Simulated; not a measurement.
The cell is Al₃InN₄, ordered on the zincblende lattice (R3m) with 8 atoms a cell; cell and atoms were relaxed with r2SCAN. Space group R3m (No. 160), trigonal; a = 3.191 Å, c = 31.683 Å in the conventional setting, 11.64 Å³ an atom. Al is surrounded by 4 N at 1.85–1.94 Å; Al is surrounded by 4 N at 1.89–1.94 Å; Al is surrounded by 4 N at 1.89–1.93 Å; In is surrounded by 4 N at 2.07–2.18 Å; N is surrounded by 4 Al at 1.89–1.94 Å; N is surrounded by 3 Al at 1.93 Å and 1 In at 2.18 Å; N is surrounded by 1 Al at 1.85 Å and 3 In at 2.07 Å.

The questions ask for values computed with an electronic-structure code on this geometry. Note: simulated data, non-magnetic, for a generated structure that need not be the stable one.

Given (10×10×10 mesh): With r2SCAN the gap is 1.72 eV and direct, at Γ.

(1) Estimate the gap with PBE on 10×10×10.

(2) What does PBE+SOC give for the gap (10×10×10 mesh)?

(3) What does HSE06 give for the gap (6×6×6 mesh)?

(4) Roughly how does the cost of the PBE0 run (6×6×6) compare with r2SCAN's (10×10×10)?

(5) What do these levels agree on?

Answers

(1) With PBE the gap is 1.33 eV and direct, at Γ. The gap differs by -0.39 eV from r2SCAN's.

(2) With PBE+SOC the gap is 1.33 eV and direct, at Γ. Spin-orbit coupling itself accounts for -0.004 eV. The gap differs by -0.39 eV from r2SCAN's.

(3) HSE06 gives a direct gap of 2.46 eV at Γ. The gap differs by +0.74 eV from r2SCAN's.

(4) About 12 times as much (10 core-minutes against 50 core-seconds, on 4 threads of Intel(R) Xeon(R) Platinum 8375C CPU @ 2.90GHz (Ice Lake), with other jobs on the host).

(5) r2SCAN covers 35 % of the step from PBE to HSE06, while HSE06 needs about 11 times r2SCAN's rough cost (on a coarser mesh). For gaps to 0.1 eV, spin-orbit coupling (up to 0.01 eV here) can be left out. All these functionals give a gap of the same kind, direct.

Only the levels marked +SOC include spin-orbit coupling.
